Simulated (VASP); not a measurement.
PrN:

```
Pr N
1.0
     0.00000    2.57500    2.57500
     2.57500    0.00000    2.57500
     2.57500    2.57500    0.00000
Pr N
1 1
Direct
  0.50000 0.50000 0.50000
  0.00000 0.00000 0.00000
```

The cell comes from a database or a generator and needn't be the stable form of this composition.

Base run:

| Property | Result |
| --- | --- |
| Program | VASP 6.6.1 |
| Functional | PBEsol |
| Potentials or basis | VASP PAW PBE potentials, release 64 (Pr, N) |
| Cutoff | 520 eV |
| k mesh | 6 × 6 × 6 |
| Occupations | gaussian, width 0.05 eV |
| Spin | collinear spin, ferromagnetic start |
| Starting moments | [2.0, 0.0] μB |
| Hubbard terms | Pr f U = 8 eV |

Its results: pressure -12.0 GPa; site moments Pr -1.62; N +0.10 μB.

Question: The run is repeated on the same cell with these changes: hubbard terms from Pr f U = 8 eV to Pr f U = 5 eV; fixed moment from none to 4 μB. What comes out?

Answer: Pressure 2.6 GPa; site moments Pr +2.64; N +0.55 μB.

Caveats: the magnetic or orbital state may not be the lowest; the PAW data sets were made with another functional, which shifts forces and pressure a little; the moment is held away from its start (some runs); the total moment is fixed, so each spin has its own Fermi level (some runs).

Of two timed runs behind this (PBEsol+U single point; inputs of 2 atoms), the shorter took 24 s of wall time and the longer 38 s, on one MPI rank of AMD EPYC 9R45 (Zen 5). Launch command: `mpirun -np 1 vasp_std > vasp.out`. The hosts were shared with other jobs, which can slow a run.
